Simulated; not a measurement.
**Defect states of Tl on the Na site in NaH**

Where do the states of Tl on the Na site in NaH lie, and how far does G0W0 move them?

Calculated with an electronic-structure code; PBEsol, HSE06 and G0W0 in a supercell, plane waves, PAW.

## Step 1: Starting point

The cell holds 32 atoms: 1 Tl, 15 Na and 16 H. Cell: a = 8.452 Å, b = 8.452 Å, c = 8.452 Å, α = 109.5°, β = 109.5°, γ = 109.5°. It derives from NaH. Nearest the centre at fractional (0.000, 0.000, 0.000): Tl1 at 0.00 Å, H29 at 2.56 Å, H22 at 2.56 Å, H21 at 2.56 Å, H20 at 2.56 Å, H32 at 2.56 Å, H18 at 2.56 Å, Na8 at 3.47 Å.

The structure was relaxed with PBEsol (ions only). The runs that relaxed it are not among those shown. Spin-orbit coupling is left out unless a step names it.

## Step 2: The perfect supercell: PBEsol

This step: DFT, PBEsol, plane waves, PAW; PAW set soft_1.

Input file input.yaml:

```yaml
crystal:
  lattice:
    - [-4.88, 4.88, 4.88]
    - [4.88, -4.88, 4.88]
    - [4.88, 4.88, -4.88]
  atoms:
    - { symbol: Na, position: [0.0, 0.0, 0.0] }
    - { symbol: Na, position: [0.25, 0.25, 0.5] }
    - { symbol: Na, position: [0.5, 0.5, 0.0] }
    - { symbol: Na, position: [0.75, 0.75, 0.5] }
    - { symbol: Na, position: [0.25, 0.5, 0.25] }
    - { symbol: Na, position: [0.5, 0.75, 0.75] }
    - { symbol: Na, position: [0.75, 0.0, 0.25] }
    - { symbol: Na, position: [0.0, 0.25, 0.75] }
    - { symbol: Na, position: [0.5, 0.0, 0.5] }
    - { symbol: Na, position: [0.75, 0.25, 0.0] }
    - { symbol: Na, position: [0.0, 0.5, 0.5] }
    - { symbol: Na, position: [0.25, 0.75, 0.0] }
    - { symbol: Na, position: [0.75, 0.5, 0.75] }
    - { symbol: Na, position: [0.0, 0.75, 0.25] }
    - { symbol: Na, position: [0.25, 0.0, 0.75] }
    - { symbol: Na, position: [0.5, 0.25, 0.25] }
    - { symbol: H, position: [0.5, 0.5, 0.5] }
    - { symbol: H, position: [0.75, 0.75, 0.0] }
    - { symbol: H, position: [0.0, 0.0, 0.5] }
    - { symbol: H, position: [0.25, 0.25, 0.0] }
    - { symbol: H, position: [0.75, 0.0, 0.75] }
    - { symbol: H, position: [0.0, 0.25, 0.25] }
    - { symbol: H, position: [0.25, 0.5, 0.75] }
    - { symbol: H, position: [0.5, 0.75, 0.25] }
    - { symbol: H, position: [0.0, 0.5, 0.0] }
    - { symbol: H, position: [0.25, 0.75, 0.5] }
    - { symbol: H, position: [0.5, 0.0, 0.0] }
    - { symbol: H, position: [0.75, 0.25, 0.5] }
    - { symbol: H, position: [0.25, 0.0, 0.25] }
    - { symbol: H, position: [0.5, 0.25, 0.75] }
    - { symbol: H, position: [0.75, 0.5, 0.25] }
    - { symbol: H, position: [0.0, 0.75, 0.75] }
kpoints:
  mp_grid: { grid: [2, 2, 2] }
hamiltonian:
  xc: pbesol
  pseudopotentials: { kind: paw, paw: { folder: soft_1 }, xc_functional: pbe }
scf:
  occupations: { method: fixed }
  n_extra_bands: 11
output:
  eigenvalues: true
```

Launch:

```
$ dft run input.yaml --threads 4 --pin off --max-ram 17510MiB --backend cpu --events-out ev --progress --plain --runs-dir out
```

Numbers of over 12 decimals in the logs are rounded to 6 here.

The program printed:

```text
scf.n_extra_bands = 11 over 80 filled bands (N_el = 160.0): the run solves 91 bands
Engine: dft, aarch64-unknown-linux-gnu
Pseudopotentials: kind: paw
Pseudopotential: Na, paw, valence charge 9, recommended cutoff 420 eV (normal), soft_1/Na.paw
Pseudopotential: H, paw, valence charge 1, recommended cutoff 420 eV (normal), soft_1/H.paw
Functional definition: PBEsol
  exchange = pbesol_x
  correlation = pbesol_c
[...]
E_core_change = 0.875101  (= ΣΔE_core)
  E_smearing   = -0.000000  (= −TS)
  E_closure    = 0.000000  (closes the sum)
  Σ components = -23870.454677   (vs F -23870.454677, Δ=0.00e0)
--- Band table (eV) ---
  k-point 0: bands = [... 76 lower, -0.5978, 0.4463, 0.4463, 0.4463, 4.9745, 4.9745, 4.9745, 6.2491, ... 7 higher]
  k-point 1: bands = [... 76 lower, 0.1202, 0.1202, 0.5041, 0.5041, 4.9051, 4.9051, 4.9051, 4.9052, ... 7 higher]
  k-point 2: bands = [... 76 lower, 0.6209, 0.6209, 0.6209, 0.6209, 4.1408, 4.1408, 4.1408, 4.1408, ... 7 higher]
[key lines of the parts left out:]
SCF converged after 7 iterations
Free energy (F): -23870.454677 eV
Fermi energy:    0.620931 eV
```

Wall time 1.2 s (4 threads of Arm Neoverse V2, shared host); peak memory 0.8 GiB; 4.3 s of CPU time.

Numbers from this step:

* gap: 3.520 eV
* valence top at: k = (-0.500, -0.500, -0.500)
* conduction bottom at: k = (-0.500, -0.500, -0.500)
* least direct gap: 3.520 eV

In a supercell the zone is folded, so edges from different points of the primitive zone can meet at one k.

## Step 3: The perfect supercell: G0W0

Now the one-shot GW correction: screening in the RPA, then the self-energy of the levels asked for. This step takes PAW set soft_1 files.

This step: G0W0 on PBEsol, plane waves, PAW; PAW set soft_1.

Edit input.yaml of step 2 so:

```diff
@@ -45,4 +45,6 @@
   occupations: { method: fixed }
-  n_extra_bands: 11
-output:
-  eigenvalues: true
+gw:
+  n_empty_bands: 553
+  ecut_chi: 90.0
+  qp_bands: [v5, c5]
+  screening: { model: contour_deformation }
```

The program printed:

```text
[...]
Crystal: 32 atoms, lattice volume = 464.857 Å³
Basis set: ecut = 420 eV, 8949 PW (Γ)
Bands: 112, of which v1, the nominal top of the filled ones, is band 80 counted from 1 (79 counted from 0)
Symmetry: 768 space group operations
[...]
k-points: 3 of 8
[...]
0    83      4.9745    -3.9691    -3.1869    -7.9164  0.7992     5.7448     5.7350  root
[...]
2    82      4.1408    -3.5462    -3.1531    -7.4779  0.8063     4.9288     4.9195  root
     2    83      4.1408    -3.5462    -3.1531    -7.4779  0.8063     4.9288     4.9195  root
     2    84      4.1408    -3.5462    -3.1531    -7.4779  0.8063     4.9288     4.9195  root
     2    85      6.3490    -3.3683    -3.5108    -7.6618  0.7866     7.1446     7.1317  root
[key lines of the parts left out:]
SCF converged after 7 iterations
Free energy (F): -23870.454677 eV
Fermi energy:    0.620923 eV
```

The job ended after 2.7 min (4 threads; peak memory 3.8 GiB).

Numbers from this step:

```
bands summed                                 : 633
RPA ε∞ on this mesh (eigenvalues)            : 3.092, 3.092, 3.092
plane waves in the screening matrix          : 935
G0W0 gap on the mesh                         : 5.672 eV
k of the valence top                         : -0.5, -0.5, -0.5
k of the conduction bottom                   : -0.5, -0.5, -0.5
starting gap on the mesh                     : 3.520 eV
least direct G0W0 gap on the computed points : 5.672 eV
```

The gap on the mesh goes from 3.52 eV to 5.67 eV, a correction of +2.15 eV. Between the two edge states, bare exchange in place of the xc potential would open the gap by 7.61 eV, and correlation takes back 5.46 eV.

## Step 4: The perfect supercell: HSE06

HSE06 mixes in a quarter of exact exchange at short range. Exchange couples all pairs of k points, which makes a full band path dear, so levels are read on the mesh and at chosen points.

This step: DFT, HSE06, plane waves, PAW; PAW set soft_1.

Edit input.yaml of step 3 so:

```diff
@@ -41,10 +41,8 @@
 hamiltonian:
-  xc: pbesol
-  pseudopotentials: { kind: paw, paw: { folder: soft_1 }, xc_functional: pbe }
+  xc: hse06
+  pseudopotentials: { kind: paw, paw: { folder: soft_1 } }
 scf:
   occupations: { method: fixed }
-gw:
-  n_empty_bands: 553
-  ecut_chi: 90.0
-  qp_bands: [v5, c5]
-  screening: { model: contour_deformation }
+  n_extra_bands: 7
+output:
+  eigenvalues: true
```

The program printed:

```text
[...]
davidson cushion auto → on  (no smearing: the cushion is to keep the highest requested band from converging to the state above it; pin scf.eigensolver.cushion to override)
Crystal: 32 atoms, lattice volume = 464.857 Å³
Basis set: ecut = 420 eV, 8949 PW (Γ)
Bands: 87, of which v1, the nominal top of the filled ones, is band 80 counted from 1 (79 counted from 0)
Symmetry: 768 space group operations
[...]
k-points: 3 of 8
[...]
Free energy (F): -24046.377652 eV
Frozen-core exchange: fock
[...]
Internal energy: -24046.377652 eV  (E = F + TS)
E sigma→0 (E₀):  -24046.377652 eV
Fermi energy:    -0.137373 eV
[...]
--- Band table (eV) ---
  k-point 0: bands = [... 76 lower, -1.3817, -0.3118, -0.3118, -0.3118, 5.4560, 5.4560, 5.4560, 6.7550, ... 3 higher]
  k-point 1: bands = [... 76 lower, -0.6579, -0.6579, -0.2578, -0.2578, 5.4039, 5.4039, 5.4039, 5.4039, ... 3 higher]
  k-point 2: bands = [... 76 lower, -0.1374, -0.1374, -0.1374, -0.1374, 4.6081, 4.6081, 4.6081, 4.6081, ... 3 higher]
```

The job ended after 33 s (4 threads; peak memory 3.2 GiB).

Numbers from this step:

- gap: 4.745 eV
- valence top at: k = (-0.500, -0.500, -0.500)
- conduction bottom at: k = (-0.500, -0.500, -0.500)
- least direct gap: 4.745 eV

The gap stands +1.23 eV against PBEsol.

## Step 5: Is the closed shell lowest? The triplet at this geometry

This step: DFT, PBEsol, plane waves, PAW; PAW set soft_1.

Input file input.yaml:

```yaml
crystal:
  lattice:
    - [-4.88, 4.88, 4.88]
    - [4.88, -4.88, 4.88]
    - [4.88, 4.88, -4.88]
  atoms:
    - { symbol: Tl, position: [0.0, 0.0, 0.0] }
    - { symbol: Na, position: [0.2517525908, 0.2517525908, 0.5035051816] }
    - { symbol: Na, position: [0.5, 0.5, 0.0] }
    - { symbol: Na, position: [0.7482474092, 0.7482474092, 0.4964948184] }
    - { symbol: Na, position: [0.2517525908, 0.5035051816, 0.2517525908] }
    - { symbol: Na, position: [0.4964948184, 0.7482474092, 0.7482474092] }
    - { symbol: Na, position: [0.7482474092, 0.0, 0.2517525908] }
    - { symbol: Na, position: [0.0, 0.2517525908, 0.7482474092] }
    - { symbol: Na, position: [0.5, 0.0, 0.5] }
    - { symbol: Na, position: [0.7482474092, 0.2517525908, 0.0] }
    - { symbol: Na, position: [0.0, 0.5, 0.5] }
    - { symbol: Na, position: [0.2517525908, 0.7482474092, 0.0] }
    - { symbol: Na, position: [0.7482474092, 0.4964948184, 0.7482474092] }
    - { symbol: Na, position: [0.0, 0.7482474092, 0.2517525908] }
    - { symbol: Na, position: [0.2517525908, 0.0, 0.7482474092] }
    - { symbol: Na, position: [0.5035051816, 0.2517525908, 0.2517525908] }
    - { symbol: H, position: [0.5, 0.5, 0.5] }
    - { symbol: H, position: [0.737521045, 0.737521045, 0.0] }
    - { symbol: H, position: [0.0, 0.0, 0.5] }
    - { symbol: H, position: [0.262478955, 0.262478955, 0.0] }
    - { symbol: H, position: [0.737521045, 0.0, 0.737521045] }
    - { symbol: H, position: [0.0, 0.262478955, 0.262478955] }
    - { symbol: H, position: [0.25, 0.5, 0.75] }
    - { symbol: H, position: [0.5, 0.75, 0.25] }
    - { symbol: H, position: [0.0, 0.5, 0.0] }
    - { symbol: H, position: [0.25, 0.75, 0.5] }
    - { symbol: H, position: [0.5, 0.0, 0.0] }
    - { symbol: H, position: [0.75, 0.25, 0.5] }
    - { symbol: H, position: [0.262478955, 0.0, 0.262478955] }
    - { symbol: H, position: [0.5, 0.25, 0.75] }
    - { symbol: H, position: [0.75, 0.5, 0.25] }
    - { symbol: H, position: [0.0, 0.737521045, 0.737521045] }
kpoints:
  mp_grid: { grid: [2, 2, 2] }
hamiltonian:
  xc: pbesol
  pseudopotentials: { kind: paw, paw: { folder: soft_1 }, xc_functional: pbe }
scf:
  occupations: { method: fermi_dirac, width: 0.01 }
  n_extra_bands: 14
output:
  eigenvalues: true
magnetization:
  spin_polarized: true
  initial_magnetization: 2.0
  spin_locking: { lock_magnetization: hard }
```

The program printed:

```text
Warning: the band count 97 (scf.n_extra_bands) hosts the net moment |M| = 2.0000 μB (N_el = 164) but caps the reachable moment at 2·n_bands − N_el = 30.0000 μB, below the 115 bands that the automatic rule leaves for it — a moment growing past the seed, or the majority channel's smearing tail, pins there with fewer empty majority states than that count leaves; raise or omit scf.n_extra_bands unless the cap is intended
[...]
k-point 0 ↑: bands = [... 78 lower, 0.7747, 0.8604, 0.8604, 2.0617, 4.5453, 4.5453, 4.5453, 6.4634, ... 11 higher]
  k-point 1 ↑: bands = [... 78 lower, 0.6193, 0.8338, 0.9512, 1.5472, 4.4790, 4.8005, 5.1143, 5.2912, ... 11 higher]
  k-point 2 ↑: bands = [... 78 lower, 0.9824, 0.9824, 0.9824, 1.1843, 4.5656, 4.5656, 4.5656, 5.0099, ... 11 higher]
  k-point 2 ↓: bands = [... 78 lower, 1.1469, 1.1469, 1.2053, 1.3271, 4.7041, 4.7041, 4.7041, 5.3844, ... 11 higher]
[key lines of the parts left out:]
SCF converged after 10 iterations
Magnetization: 2.0000 μB (83.0000 up, 81.0000 down)
Free energy (F): -33688.112297 eV
Fermi energy:    2.936918 (↑ 4.546768, ↓ 1.266189) eV
```

Run time: 3.6 s. Hardware: 4 threads; peak memory 1.1 GiB; 14 s of CPU time.

## Step 6: The defect cell: PBEsol

Edit input.yaml of step 5 so:

```diff
@@ -44,9 +44,17 @@
 scf:
-  occupations: { method: fermi_dirac, width: 0.01 }
-  n_extra_bands: 14
+  occupations: { method: fixed }
+  n_extra_bands: 11
 output:
   eigenvalues: true
-magnetization:
-  spin_polarized: true
-  initial_magnetization: 2.0
-  spin_locking: { lock_magnetization: hard }
+  band_densities:
+    - { bands: [v5, v5] }
+    - { bands: [v4, v4] }
+    - { bands: [v3, v3] }
+    - { bands: [v2, v2] }
+    - { bands: [v1, v1] }
+    - { bands: [c1, c1] }
+    - { bands: [c2, c2] }
+    - { bands: [c3, c3] }
+    - { bands: [c4, c4] }
+    - { bands: [c5, c5] }
+  volumetric_format: npy
```

The program printed:

```text
[...]
Crystal: 32 atoms, lattice volume = 464.857 Å³
Basis set: ecut = 420 eV, 8949 PW (Γ)
Bands: 93, of which v1, the nominal top of the filled ones, is band 82 counted from 1 (81 counted from 0)
Symmetry: 48 space group operations
[...]
k-points: 3 of 8
[...]
SCF iter   1: F=—  HF=-33695.740606 eV  |F-HF|=—  |Δ(HF+E_count)|=         —  Δρ=4.73e-2  dr2=1.45e1  ethr=3.10e-3  ⟨swp⟩=4.7  Hψ=1008  notcnv=0  defer=25
[...]
SCF iter   8: F=-33690.837316 eV  HF=-33690.837316 eV  |F-HF|=8.29e-9  |Δ(HF+E_count)|=   3.14e-7  Δρ=2.76e-6  dr2=6.03e-8  ethr=6.10e-11  ⟨swp⟩=10.7  Hψ=1069  notcnv=0
SCF 1 converged in 8 iterations: F = -33690.837316 eV  dr2 = 6.03e-8
[...]
SCF converged after 8 iterations
Free energy (F): -33690.837316 eV
[...]
Internal energy: -33690.837316 eV  (E = F + TS)
E sigma→0 (E₀):  -33690.837316 eV
Fermi energy:    2.400585 eV
[...]
--- Band table (eV) ---
  k-point 0: bands = [... 78 lower, 0.8125, 0.9851, 0.9851, 2.4006, 4.7672, 4.7672, 4.7672, 6.6028, ... 7 higher]
  k-point 1: bands = [... 78 lower, 0.6380, 0.9617, 1.0046, 1.8716, 4.7037, 5.0548, 5.3671, 5.4051, ... 7 higher]
  k-point 2: bands = [... 78 lower, 1.1559, 1.1559, 1.1585, 1.2817, 4.6546, 4.6546, 4.6546, 5.2849, ... 7 higher]
--- Band densities, each state counted as filled ---
  window                                       electrons  max residual (eV)  cut levels
  bands: [v5, v5]                               2.000000             9.2e-6           2
  bands: [v4, v4]                               2.000000             7.1e-6           1
  bands: [v3, v3]                               2.000000             7.1e-6           2
  bands: [v2, v2]                               2.000000             6.9e-6           1
  bands: [v1, v1]                               2.000000             8.5e-6           0
  bands: [c1, c1]                               2.000000             3.3e-4           2
  bands: [c2, c2]                               2.000000             3.3e-4           2
  bands: [c3, c3]                               2.000000             6.7e-7           2
  bands: [c4, c4]                               2.000000             3.3e-6           2
  bands: [c5, c5]                               2.000000             3.3e-6           2
```

It took 3.7 s on 4 threads; peak memory 0.92 GiB; 14 s of CPU time.

The column dr2 measures how far the density is from self-consistency, as an energy; F and HF (Harris–Foulkes) agree once it is small.

Numbers from this step:

```yaml
highest_filled_to_lowest_empty_level: 2.254 eV
highest_filled_level_at: k = Γ
lowest_empty_level_at: k = (-0.500, -0.500, -0.500)
least_direct_gap: 2.367 eV
```

Levels on the run's own zero; densities are means over the k mesh. Frontier bands, by row:

```tsv
band	lowest (eV)	highest (eV)	share of its density within 3 A of the centre	share of the cell's volume	participation ratio
v5	-0.0592	1.041	0.1876	0.2426	0.1645
v4	0.638	1.156	0.0915	0.2426	0.1526
v3	0.9617	1.156	0.1498	0.2426	0.142
v2	0.9851	1.159	0.3294	0.2426	0.1716
v1	1.282	2.401	0.5766	0.2426	0.1332
c1	4.655	4.767	0.4549	0.2426	0.5407
c2	4.655	5.055	0.5413	0.2426	0.4235
c3	4.655	5.367	0.5318	0.2426	0.3969
c4	5.285	6.603	0.1769	0.2426	0.7635
c5	5.285	6.603	0.4084	0.2426	0.7117
```

Band density in the ac plane at fractional y = 0.000, through the centre, with atoms of Tl and Na and H within 0.45 Å of it.

Ten steps, logarithmic in the rise over the least value, from '_' (0.000 Å⁻³) to '@' (0.074 Å⁻³), each cell a mean:
```
==--____________..--++****++--..__________..--++
::..____________..::======--::..__......__..==--
________________..::----::::....::::----::......
__________________............::--==++==--::____
__________..::..__..........::--++**##**==--..__
__________--==--__....::::::--++##@@@@##++--..__
__________--==::..::::::::::--++##@@@@**==::..__
......____......::::::::::::--++**####++--::____
::::::....__..::::--::::..::--==++++++--::......
====--::....::::::::::..____::--------::....::--
**++==::....::::::::..::==--__::::::::....::--++
##**==::....::::::....++**==__..::::::....::==**
##++--::....::::::....==++::..::::::::....--==**
==--::....::------::........::::::::......--==++
::......::--======--::....::::--::::......::::--
......::--++****++==--::::::::::::..______......
____..--++##%%%%**==--::::::::::..::--..________
____..--++%%@@%%**==--::::::::....====::________
____::==++##%%##++--::........__..----..________
____..--==++++++--::............________________
____..::--==----::....::::::::..________________
..--::....::........::--====--::..______________
====--__________....--++**++==::..__________..--
++==..__________..::==####**==::..__________::==
```
Columns run along a (8.5 Å), rows up along c (8.5 Å). Atoms in or near the plane, at fractional coordinates: Tl at (0.00, 0.00), Na at (0.75, 0.25), Na at (0.50, 0.50), Na at (0.25, 0.75), H at (0.00, 0.50), H at (0.74, 0.74), H at (0.50, 0.00), H at (0.26, 0.26).

Band density in the ac plane at fractional y = 0.000, through the centre, with atoms of Tl and Na and H within 0.45 Å of it.

Values in Å⁻³, 13 rows by 16 columns, each cell a mean:
```
0.00 0.00 0.00 0.00 0.00 0.01 0.02 0.07 0.06 0.02 0.00 0.00 0.00 0.00 0.00 0.00
0.00 0.00 0.00 0.00 0.00 0.00 0.01 0.01 0.01 0.00 0.00 0.00 0.00 0.00 0.00 0.00
0.00 0.00 0.00 0.00 0.00 0.00 0.00 0.00 0.00 0.00 0.00 0.01 0.01 0.00 0.00 0.00
0.00 0.00 0.00 0.00 0.00 0.00 0.00 0.00 0.00 0.00 0.00 0.02 0.01 0.00 0.00 0.00
0.01 0.01 0.00 0.00 0.00 0.00 0.00 0.00 0.00 0.00 0.00 0.00 0.00 0.00 0.00 0.01
0.06 0.03 0.01 0.00 0.00 0.00 0.00 0.00 0.00 0.00 0.00 0.00 0.00 0.00 0.01 0.03
0.13 0.03 0.01 0.00 0.00 0.00 0.00 0.00 0.00 0.00 0.00 0.00 0.00 0.00 0.02 0.09
0.03 0.01 0.00 0.00 0.00 0.00 0.00 0.00 0.00 0.00 0.00 0.00 0.00 0.00 0.01 0.03
0.00 0.00 0.00 0.00 0.01 0.00 0.00 0.00 0.00 0.00 0.00 0.00 0.00 0.00 0.00 0.01
0.00 0.00 0.00 0.01 0.02 0.01 0.00 0.00 0.00 0.00 0.00 0.00 0.00 0.00 0.00 0.00
0.00 0.00 0.00 0.00 0.00 0.00 0.00 0.00 0.00 0.00 0.00 0.00 0.00 0.00 0.00 0.00
0.00 0.00 0.00 0.00 0.00 0.00 0.00 0.01 0.02 0.02 0.01 0.00 0.00 0.00 0.00 0.00
0.00 0.00 0.00 0.00 0.00 0.00 0.01 0.07 0.12 0.04 0.01 0.00 0.00 0.00 0.00 0.00
```
Columns run along a (8.5 Å), rows up along c (8.5 Å). Atoms in or near the plane, at fractional coordinates: Tl at (0.00, 0.00), Na at (0.75, 0.25), Na at (0.50, 0.50), Na at (0.25, 0.75), H at (0.00, 0.50), H at (0.74, 0.74), H at (0.50, 0.00), H at (0.26, 0.26).

The triplet lies +2.73 eV from this closed shell.

[end of part 1 of 2]

[Paths, hosts, dates, memory and timing lines, banners, echoed tables and standing remarks are left out of the program output.]

[Logs are printed without paths, hosts, clocks, repeated set-up lines and the standing remarks that a program may print on its own settings, such as how far it seeks lower states.]

[Runs of the session that timed out or met a known fault of the program may be left out.]

[Cells called generated may have been cut or substituted from an entry of the Crystallography Open Database or the Materials Project.]

[Hosts, paths, dates, database ids (printed as entryN), source tags and the programs' standing remarks are cut or masked in the printed files.]
